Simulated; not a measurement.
(111) slab of diamond, 10.8 Å thick as cut, ended by OH

PAW, plane waves, no spin–orbit coupling unless named; atoms relaxed with PBEsol, the curve by HSE06. The curve holds the local part of the PAW potentials, so its shape inside matter depends on the files.

```cif
data_structure
_symmetry_space_group_name_H-M 'P 1'
_symmetry_Int_Tables_number 1
_cell_length_a 2.5129
_cell_length_b 2.5129
_cell_length_c 26.2719
_cell_angle_alpha 90.000
_cell_angle_beta 90.000
_cell_angle_gamma 120.000
_cell_volume 143.67
loop_
_atom_site_label
_atom_site_type_symbol
_atom_site_fract_x
_atom_site_fract_y
_atom_site_fract_z
_atom_site_occupancy
C1 C 0.00571 0.00149 0.70496 1
C2 C 0.00084 0.99919 0.47059 1
C3 C 0.99598 0.99672 0.29479 1
C4 C 0.00087 0.99917 0.52916 1
C5 C 0.33139 0.66443 0.31437 1
C6 C 0.33422 0.66584 0.54868 1
C7 C 0.33395 0.66574 0.37298 1
C8 C 0.33431 0.66581 0.60724 1
C9 C 0.66740 0.33247 0.39252 1
C10 C 0.66776 0.33251 0.62677 1
C11 C 0.66750 0.33251 0.45108 1
C12 C 0.67030 0.33379 0.68539 1
O1 O 0.03409 0.01560 0.75863 1
O2 O 0.96760 0.98255 0.24112 1
H1 H 0.59850 0.79764 0.77032 1
H2 H 0.40322 0.20044 0.22944 1
```

Planar mean of the electrostatic potential energy along the normal, from the vacuum level:

```json
{"z (Å)": "0.00", "v (eV)": "0.00"}
{"z (Å)": "0.29", "v (eV)": "0.00"}
{"z (Å)": "0.73", "v (eV)": "0.00"}
{"z (Å)": "1.02", "v (eV)": "0.00"}
{"z (Å)": "1.31", "v (eV)": "0.00"}
{"z (Å)": "1.75", "v (eV)": "0.00"}
{"z (Å)": "2.04", "v (eV)": "0.00"}
{"z (Å)": "2.34", "v (eV)": "0.00"}
{"z (Å)": "2.77", "v (eV)": "0.00"}
{"z (Å)": "3.07", "v (eV)": "0.00"}
{"z (Å)": "3.36", "v (eV)": "0.00"}
{"z (Å)": "3.79", "v (eV)": "0.00"}
{"z (Å)": "4.09", "v (eV)": "0.00"}
{"z (Å)": "4.38", "v (eV)": "-0.01"}
{"z (Å)": "4.82", "v (eV)": "-0.12"}
{"z (Å)": "5.11", "v (eV)": "-0.36"}
{"z (Å)": "5.40", "v (eV)": "-1.16"}
{"z (Å)": "5.84", "v (eV)": "-8.68"}
{"z (Å)": "6.13", "v (eV)": "-14.56"}
{"z (Å)": "6.42", "v (eV)": "-13.49"}
{"z (Å)": "6.71", "v (eV)": "-9.82"}
{"z (Å)": "7.15", "v (eV)": "-7.62"}
{"z (Å)": "7.44", "v (eV)": "-15.43"}
{"z (Å)": "7.74", "v (eV)": "-22.88"}
{"z (Å)": "8.17", "v (eV)": "-24.45"}
{"z (Å)": "8.47", "v (eV)": "-17.95"}
{"z (Å)": "8.76", "v (eV)": "-9.88"}
{"z (Å)": "9.20", "v (eV)": "-7.81"}
{"z (Å)": "9.49", "v (eV)": "-15.03"}
{"z (Å)": "9.78", "v (eV)": "-22.69"}
{"z (Å)": "10.22", "v (eV)": "-24.74"}
{"z (Å)": "10.51", "v (eV)": "-18.28"}
{"z (Å)": "10.80", "v (eV)": "-10.13"}
{"z (Å)": "11.24", "v (eV)": "-7.69"}
{"z (Å)": "11.53", "v (eV)": "-14.79"}
{"z (Å)": "11.82", "v (eV)": "-22.52"}
{"z (Å)": "12.26", "v (eV)": "-24.85"}
{"z (Å)": "12.55", "v (eV)": "-18.51"}
{"z (Å)": "12.84", "v (eV)": "-10.33"}
{"z (Å)": "13.28", "v (eV)": "-7.58"}
{"z (Å)": "13.57", "v (eV)": "-14.56"}
{"z (Å)": "13.87", "v (eV)": "-22.34"}
{"z (Å)": "14.30", "v (eV)": "-24.95"}
{"z (Å)": "14.60", "v (eV)": "-18.72"}
{"z (Å)": "14.89", "v (eV)": "-10.53"}
{"z (Å)": "15.33", "v (eV)": "-7.47"}
{"z (Å)": "15.62", "v (eV)": "-14.32"}
{"z (Å)": "15.91", "v (eV)": "-22.15"}
{"z (Å)": "16.35", "v (eV)": "-25.04"}
{"z (Å)": "16.64", "v (eV)": "-18.95"}
{"z (Å)": "16.93", "v (eV)": "-10.75"}
{"z (Å)": "17.37", "v (eV)": "-7.34"}
{"z (Å)": "17.66", "v (eV)": "-14.00"}
{"z (Å)": "17.95", "v (eV)": "-21.81"}
{"z (Å)": "18.39", "v (eV)": "-25.04"}
{"z (Å)": "18.68", "v (eV)": "-19.31"}
{"z (Å)": "18.97", "v (eV)": "-11.01"}
{"z (Å)": "19.41", "v (eV)": "-7.66"}
{"z (Å)": "19.70", "v (eV)": "-11.98"}
{"z (Å)": "20.00", "v (eV)": "-14.65"}
{"z (Å)": "20.29", "v (eV)": "-12.41"}
{"z (Å)": "20.73", "v (eV)": "-1.88"}
{"z (Å)": "21.02", "v (eV)": "-0.59"}
{"z (Å)": "21.31", "v (eV)": "-0.18"}
{"z (Å)": "21.75", "v (eV)": "-0.04"}
{"z (Å)": "22.04", "v (eV)": "-0.02"}
{"z (Å)": "22.33", "v (eV)": "-0.01"}
{"z (Å)": "22.77", "v (eV)": "0.00"}
{"z (Å)": "23.06", "v (eV)": "0.00"}
{"z (Å)": "23.35", "v (eV)": "0.00"}
{"z (Å)": "23.79", "v (eV)": "0.00"}
{"z (Å)": "24.08", "v (eV)": "0.00"}
{"z (Å)": "24.37", "v (eV)": "0.00"}
{"z (Å)": "24.81", "v (eV)": "0.00"}
{"z (Å)": "25.10", "v (eV)": "0.00"}
{"z (Å)": "25.40", "v (eV)": "0.00"}
{"z (Å)": "25.83", "v (eV)": "0.00"}
{"z (Å)": "26.13", "v (eV)": "0.00"}
```

Question: How far below the vacuum level do the top filled and the lowest empty level lie, by each functional?

Answer: PBEsol: 4.30 and 0.65 eV (gap 3.65 eV, a 6×6×1 mesh); HSE06: 5.22 and 0.48 eV (gap 4.74 eV, a 4×4×1 mesh). Either level can be a surface state and not a band edge of the crystal.
